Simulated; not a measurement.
**Formation energy of YN**

```xyz
2
Lattice="0.0000 2.4481 2.4481 2.4481 0.0000 2.4481 2.4481 2.4481 0.0000" Properties=species:S:1:pos:R:3 pbc="T T T"
Y     0.0000    0.0000    0.0000
N     2.4481    2.4481    2.4481
```

The cell comes from a relaxation on PAW files under the same functional, begun from a database entry that needn't be the ground state.

Computed with an electronic-structure code; functional r²SCAN, scalar-relativistic. Settings: a Γ-centred 10×10×10 k mesh, Fermi–Dirac smearing of 0.02 eV, no spin polarisation. Methods: LAPW: all electrons, basis error target 0.5 meV/atom; PAW: frozen-core files, cutoff 500 eV; crystal datasets: all electrons, by PAW datasets that the program makes for each cell.

The elements are taken as N N2 gas, Y hcp, each relaxed on PAW files under the same functional and computed by the same method as the compound; zero-point and thermal terms are left out.

The PAW files were made under PBE.

(1) What is the formation energy by LAPW, and how far do the other methods lie from it?

(2) Give the LAPW value for one formula unit in kJ/mol.

Results:

(1) -1.976 eV/atom; PAW -3.3 meV/atom; crystal datasets -0.3 meV/atom. The compound is bound against these elements; other compounds of the system weren't compared.

(2) -1.976 eV/atom × 2 atoms × 96.485 kJ/(mol·eV) = -381.3 kJ/mol, at zero temperature and without zero-point motion.

Cost: 3 timed runs behind this (inputs of 2 atoms) took 5.7 to 16 s of wall time each, on one thread of Arm Neoverse V1. Launch command: `dft run input.yaml --threads 1 --pin off --max-ram 2048MiB --backend cpu --events-out ev --progress --plain --runs-dir out`. The hosts were shared with other jobs. The program was a development build.
